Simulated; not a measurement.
**An O vacancy in corundum Al2O3, 119 atoms, charge −1**

All numbers come from an electronic-structure code (PAW, plane waves, no spin–orbit coupling) at the single k point (¼, ¼, ¼) without its symmetry partners. The atoms were relaxed with PBEsol in a fixed cell; other functionals are single points on those atoms unless said otherwise. The valence top and gap of the host come from its small cell on a dense mesh, with the band extrema sought between the mesh points, lined up by the mean potential, PBEsol gap 6.03 eV, HSE06 gap 7.99 eV. The charge correction uses an assumed dielectric constant of 10.

Cell: a = 9.548 Å, b = 9.548 Å, c = 13.014 Å, α = 90.00°, β = 90.00°, γ = 120.00°.

Nearest atoms after relaxation, from the placed atom (for vacancies from the middle of the vacant sites): Al at 1.35 Å, Al at 1.84 Å, Al at 1.91 Å, Al at 2.03 Å, O at 2.54 Å, O at 2.61 Å, O at 2.64 Å, O at 2.66 Å.

Chemical potentials μ are those of reference phases of the elements at zero temperature by the same functional (the usual solids, diamond for C, grey Sn, and the molecules H2, N2, O2, F2, Cl2, Br2 and S8).

| functional | E(defect) − E(host) − Σ nμ + q·E_VBM (eV) | monopole (eV) | alignment (eV) | formation energy at E_F = VBM (eV) | moment (μB) | wall time, shared host |
| --- | --- | --- | --- | --- | --- | --- |
| PBEsol | 13.26 | 0.19 | 0.06 | 13.51 | 1.0 | 26 s on NVIDIA GB300 (relaxation) |
| HSE06 | 14.78 | 0.19 | 0.06 | 15.03 | 1.0 | 68 s on NVIDIA GB300 |

HSE06 one-electron levels near the gap (the ten most localised at most), from the host's valence top, not corrected for the charge's images:

| level (eV) | spin | filling | atoms sharing it | element of the atom with most weight |
| --- | --- | --- | --- | --- |
| 2.13 | up | 1.00 | 8.6 | Al |
| 2.77 | down | 1.00 | 7.6 | Al |
| 6.47 | up | 1.00 | 8.2 | Al |

All elements are taken at their own reference at once; growth conditions shift these energies, within the limits that competing phases set.

One k point and a cell of this size can leave errors of several tenths of an eV in such numbers.
